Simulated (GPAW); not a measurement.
GaF in GPAW: the effect of exact-exchange share

GaF:

```
CELL_PARAMETERS angstrom
0.00000 2.57696 2.57696
2.57696 0.00000 2.57696
2.57696 2.57696 0.00000
ATOMIC_POSITIONS crystal
Ga 0.25000 0.25000 0.25000
F 0.00000 0.00000 0.00000
```

The cell was built by a generator and needn't be a form met in nature.

Alike in all runs:

- Program: GPAW 26.7.0
- Task: single point
- Potentials or basis: GPAW PAW data sets (gpaw-data 1.2.1)
- Cutoff: 600 eV
- Basis: pw
- k mesh: 3 × 3 × 3
- Occupations: fermi-dirac, width 0.05 eV
- Spin: no spin polarisation

| exact-exchange share | functional | gap on the mesh (eV) |
| --- | --- | --- |
| 0.1 | PBEh(alpha) | 3.24 |
| 0.2 | PBEh(alpha) | 3.83 |
| 0.25 | PBE0 | 4.13 |
| 0.35 | PBEh(alpha) | ? |
| 0.5 | PBEh(alpha) | 5.65 |

What does the run with exact-exchange share 0.35 give?

gap on the mesh 4.74 eV.

Worked out: A straight line through the other rows of the gap on the mesh, of slope 6.04 eV per unit of exact-exchange share, gives 4.74 eV, against the run's 4.74.

Caveats: all runs use coarse meshes; exact exchange converges slowly with the k mesh, and this mesh is small; an odd mesh through Γ misses points on the zone boundary, where band edges often lie.

Runs at the PBE level aren't shown here.

Wall time of the runs with 2 atoms in the input: PBE0 single point, 73 s; PBEh(alpha) single point (4 runs), 53 s to 1.7 min each. They ran on 4 MPI ranks of Arm Neoverse V2. Each time covers all that its run computed. The hosts were shared with other jobs, which can slow a run.
